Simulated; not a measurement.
**Structure search for DyBi**

All numbers below come from DFT PBE, scalar-relativistic, plane waves, PAW, and for the lanthanide a 4f-in-core norm-conserving potential. Settings: cutoff 630 eV, Γ-centred meshes spaced at most about 0.3 Å⁻¹, and about 0.25 Å⁻¹ or finer for metals (2π included), Gaussian smearing. No spin polarisation.

Formation energies are uncorrected and refer to the elements' standard structures at the same level.

These are static total energies at zero pressure. Larger cells and other orderings weren't all tried, so the list isn't exhaustive. Spin–orbit coupling, which can matter for Bi, is left out.

Invented guesses and database cells were relaxed alike, and ends that match in structure were merged. ΔE counts from the first row. Coordination counts all near atoms (those within 1.25 times the shortest distance at each site; a plus sign parts nearer from farther groups). The ends were matched against large subsets of the Crystallography Open Database and the Materials Project, so a missing match doesn't prove that a structure is unreported.

```json
{"#": "1", "reached from": "a Materials Project cell", "type and space group": "rock salt, Fm-3m (No. 225)", "atoms": "2", "Å³/atom": "31.6", "coordination": "Dy 6, Bi 6", "ΔE (meV/atom)": "0", "gap on mesh (eV)": "0.00", "in databases": "Materials Project", "checks": "no imaginary mode at Γ (other wave vectors untested)"}
{"#": "2", "reached from": "random cell", "type and space group": "caesium chloride, Pm-3m (No. 221)", "atoms": "2", "Å³/atom": "29.3", "coordination": "Dy 8+6, Bi 8+6", "ΔE (meV/atom)": "276", "gap on mesh (eV)": "0.00", "in databases": "no match", "checks": "-"}
{"#": "3", "reached from": "random cell", "type and space group": "P6/mmm (No. 191)", "atoms": "2", "Å³/atom": "33.6", "coordination": "Dy 2+6, Bi 2+6", "ΔE (meV/atom)": "935", "gap on mesh (eV)": "0.00", "in databases": "no match", "checks": "-"}
```

The lowest: Space group Fm-3m (No. 225), cubic, a = 6.321 Å. Dy has 6 Bi at 3.16 Å; around Bi lie 6 Dy at 3.16 Å. Its energy over the elements is −0.88 eV/atom. Whether it is stable depends on the other phases of the system, which aren't compared here. Materials Project cells can be hypothetical, and an observed structure of this formula, if there is one, may be missing.

```xyz
2
Lattice="0.0000 3.1604 3.1604 3.1604 0.0000 3.1604 3.1604 3.1604 0.0000" Properties=species:S:1:pos:R:3 pbc="T T T"
Dy    0.0000    0.0000    0.0000
Bi    3.1604    3.1604    3.1604
```

The second: Space group Pm-3m (No. 221), cubic, a = 3.882 Å. Dy is surrounded by 8 Bi at 3.36 Å and 6 Dy at 3.88 Å; Bi is surrounded by 8 Dy at 3.36 Å and 6 Bi at 3.88 Å. Counting all near atoms, the first has Dy 6, Bi 6 and the second has Dy 8+6, Bi 8+6. Shaken at random and relaxed again, row 1 came back. Cells without such a test can be saddle points.

```
Dy Bi
1.0
     3.88223    0.00000    0.00000
     0.00000    3.88223    0.00000
     0.00000    0.00000    3.88223
Dy Bi
1 1
Direct
  0.00000 0.00000 0.00000
  0.50000 0.50000 0.50000
```

Some candidate types were left out of the draw beforehand, so a known form may be missing.

The lanthanide is trivalent by construction, without f bands, f moments or other valences. The reference runs of the other elements, and any phases without the lanthanide, used 420 eV, which shifts energies against them by under 10 meV/atom. The lanthanide's reference is the lowest of its hcp, dhcp and fcc cells.
